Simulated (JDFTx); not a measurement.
CuO:

```
Cu O
1.0
     2.55255    0.00000    0.00000
     0.00000    2.55255    0.00000
     0.00000    0.00000    2.55255
Cu O
1 1
Direct
  0.00000 0.00000 0.00000
  0.50000 0.50000 0.50000
```

Measurements of this composition are mostly on another form, of space group No. 15.

```yaml
Program: JDFTx 1.7.0 (patched build)
Task: relaxation of cell and atoms
Functional: PBEsol
Potentials_or_basis: SG15-PBE-1.2 with smoothed tails
Cutoff: 1361 eV
Density_cutoff: 10885 eV
k_mesh: 5 × 5 × 5
Occupations: fermi-dirac, width 0.05 eV
Spin: no spin polarisation
```

At the start: pressure 10.1 GPa; volume 8.32 Å³/atom.

Q: Where does the relaxation end?

A: Over 6 steps the energy falls by 11.7 meV/atom and the volume is 8.70 Å³/atom (+4.6 %); space group Pm-3m (No. 221, to 0.05 Å).

Step by step:
```csv
step,energy change (eV),largest force (eV/Å),pressure (GPa),volume (Å³)
1,0.0000,0.0000,10.14,16.63
2,-0.0049,0.0000,8.91,16.71
3,-0.0231,0.0000,0.89,17.33
4,-0.0233,0.0000,0.09,17.39
5,-0.0233,0.0000,0.02,17.40
6,-0.0233,0.0000,0.00,17.40
```

Final structure:
```
Cu O
1.0
     2.59134    0.00000    0.00000
     0.00000    2.59134    0.00000
     0.00000    0.00000    2.59134
Cu O
1 1
Direct
  0.00000 0.00000 0.00000
  0.50000 0.50000 0.50000
```

Caveat: the k mesh is coarse (spacing up to 0.49 Å⁻¹), so the values aren't converged; the potentials were made for another functional, which shifts forces and pressure; an odd number of electrons without spin polarisation forces a metal; a magnetic or distorted state may lie lower; the run has no spin polarisation.

The PBEsol cell relaxation behind this (2 atoms in its input) needed 24 s of wall time on one thread of Intel Xeon 6975P-C (Granite Rapids). Launch command: `jdftx -c 1 -i CuO.in -o CuO.out`. The host was shared with other jobs.
